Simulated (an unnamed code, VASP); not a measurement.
Two plane-wave programs on Ga2HN2

```xyz
20
Lattice="3.1890 0.0000 0.0000 0.0000 5.1850 0.0000 0.0000 0.0000 25.2059" Properties=species:S:1:pos:R:3 pbc="T T T"
N     3.1890    0.6841    8.0647
N     1.5945    3.2303    8.9206
N     1.5945    0.6467   10.7299
N     0.0000    3.2385   11.6253
N     3.1890    0.6453   13.4468
N     1.5945    3.2390   14.3361
N     1.5945    0.6458   16.1594
N     0.0000    3.2710   16.9921
Ga    3.1890    2.6544    7.9573
Ga    1.5945    0.0000    8.9206
Ga    1.5945    2.5957   10.7279
Ga    0.0000   -0.0012   11.6295
Ga    3.1890    2.5915   13.4393
Ga    1.5945    0.0023   14.3482
Ga    1.5945    2.5749   16.1368
Ga    0.0000    0.0530   17.1172
H     3.1890    0.3280    7.0975
H     3.1890    3.1360    6.4709
H     0.0000    0.5253   18.6061
H     0.0000    2.9128   17.9587
```

Alike in both runs: functional LDA; k mesh 6 × 4 × 1; no spin polarisation.

The unnamed code relaxed the structure, and its values are those at the end. VASP's run is a single point on that final structure, the one shown.

```csv
,VASP,unnamed code
version,VASP 6.6.1,unnamed code
potentials or method,"VASP PAW LDA potentials, release 64 (N, Ga_d, H)","scalar-relativistic, plane waves, PAW"
plane-wave cutoff (eV),520,420
occupations,"gaussian, width 0.01 eV",fixed
valence electrons in the cell,148,148
```

VASP gave:

| Item | Value |
| --- | --- |
| gap on the k mesh at the Fermi level (eV) | 2.89 |
| least direct gap on the mesh (eV) | 2.89 |
| rms of the force components (eV/Å) | 0.063 |

Task: Estimate the unnamed code's values.

Result: gap on the k mesh at the Fermi level (eV): 2.87; least direct gap on the mesh (eV): 2.87; rms of the force components (eV/Å): 0.060.

Run times:

|  | unnamed code | VASP |
| --- | --- | --- |
| wall time | 38 s | not given |
| run on | 8 threads | 1 core |
| processor | Arm Neoverse V2 | Intel Xeon Platinum 8259CL (Skylake/Cascade Lake) |
| launch command | `dft run input.yaml --threads 8 --pin off --max-ram 12288MiB --backend cpu --events-out ev --progress --plain --runs-dir out` | `mpirun -np 1 vasp_std > vasp.out` |

Each run was timed once on a shared host, so it is rough. The unnamed code's time covers its whole relaxation, of 6 steps. The unnamed code was a development build. These times show the scale of the cost.
